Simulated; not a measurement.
Computed with DFT PBE, scalar-relativistic, plane waves, PAW. Settings of the last relaxation (8-atom cell): 420 eV, 8×8×8 k points, Gaussian smearing of 0.02 eV, no spin polarisation.

Energies over the elements count from the elements' standard structures at the same level, with no fitted energy shifts.

Q: Find a candidate tetragonal semiconductor made of Be, Se and Zn, with a gap near 1.7 eV, a formation energy near −0.72 eV/atom and about 22 Å³ per atom, in a cell of 8 atoms. Its symmetry should be I-42m (No. 121).

A: BeZn3Se4, space group I-42m (No. 121). Be is surrounded by 4 Se at 2.26 Å; around Zn on a site of symmetry -4 lie 4 Se at 2.47 Å; Zn on a site of symmetry -42m is surrounded by 4 Se at 2.49 Å; Se is surrounded by 1 Be at 2.26 Å and 3 Zn at 2.47–2.49 Å.

```
CELL_PARAMETERS angstrom
-2.79761 2.79761 5.57744
2.79761 -2.79761 5.57744
2.79761 2.79761 -5.57744
ATOMIC_POSITIONS crystal
Be 0.00000 0.00000 0.00000
Zn 0.25000 0.75000 0.50000
Zn 0.75000 0.25000 0.50000
Zn 0.50000 0.50000 0.00000
Se 0.35084 0.88509 0.00000
Se 0.11491 0.11491 0.46575
Se 0.64916 0.64916 0.53425
Se 0.88509 0.35084 0.00000
```

The volume per atom is 21.83 Å³. The density is 4.96 g/cm³. The formation energy is −0.723 eV/atom and the gap on the 8×8×8 mesh of the 8-atom cell is 1.74 eV.

It was reached by relaxing an invented guess, and it needn't be the stable form of this composition. Other answers may fit too; this one was computed.

Kohn–Sham gaps at this level usually fall short of measured ones. The reference form of Se is held partly by dispersion forces, which this level lacks. A later test with randomly moved atoms came back to the same energy, though modes that don't fit the test's cell weren't probed.

Time and hardware: of two of the runs behind this (PBE cell relaxation; inputs of 8 atoms), the shorter needed 32 s of wall time and the longer 4.1 min, on one thread of Intel Xeon at 2.7 GHz. Launch command: `dft run input.yaml --threads 1 --pin off --max-ram 2560MiB --backend cpu --events-out ev --progress --plain --runs-dir out`. The hosts were shared with other jobs. The program was a development build.
